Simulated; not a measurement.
**Formation energy of TeO₂, relaxed from a CdCl2-type start to space group Fm-3m (read at 0.02 Å)**

Method: PBE, scalar-relativistic; no spin polarisation; PAW, 420 eV, 12×12×12 k-mesh, Gaussian smearing of 0.05 eV. The datasets are the program's generated set soft_2.

This is a trial structure; measured cells of the compound in the Crystallography Open Database are in space groups Pbca, P41212.

Symmetry: Fm-3m, No. 225, cubic system. Conventional cell: a = 5.386 Å, b = 5.386 Å, c = 5.386 Å, α = 90.00°, β = 90.00°, γ = 90.00°. Te (site symmetry m-3m) is surrounded by 8 O at 2.33 Å. Around O (site symmetry -43m) lie 4 Te at 2.33 Å. (Neighbours are counted to 15 % beyond the shortest distance.)

The elements were computed in their standard states (gases as isolated molecules) with the same datasets, cutoff and functional. Total energies depend on the potentials used, so only differences within one code and one set of settings carry meaning.

Energy of the relaxed cell (3 atoms, smearing extrapolated to zero): -8111.847 eV. Elements, in eV/atom: Te -6979.958, O -564.968.

Question: What is the formation energy?

Answer: [-8111.847 − (1 × -6979.958 + 2 × -564.968)] / 3 = -0.65 eV/atom, or -63 kJ per mole of atoms.

The value is for 0 K, without zero-point energy and without any correction for the binding of gas molecules. Uncorrected semilocal values for oxides, chalcogenides and halides often miss by tenths of an eV an atom. A negative value shows stability against the elements alone, not against other compounds or structures.

These numbers lack spin–orbit coupling.

Run time: the PBE single point behind this (3 atoms in its input) took 27 s of wall time on 2 threads of Arm Neoverse V1, with a peak memory of 0.53 GiB. Command: `dft run input.yaml --threads 2 --pin off --max-ram 2662MiB --backend cpu --events-out ev --progress --plain --runs-dir out`. The host was shared with other jobs. The program was a development build.
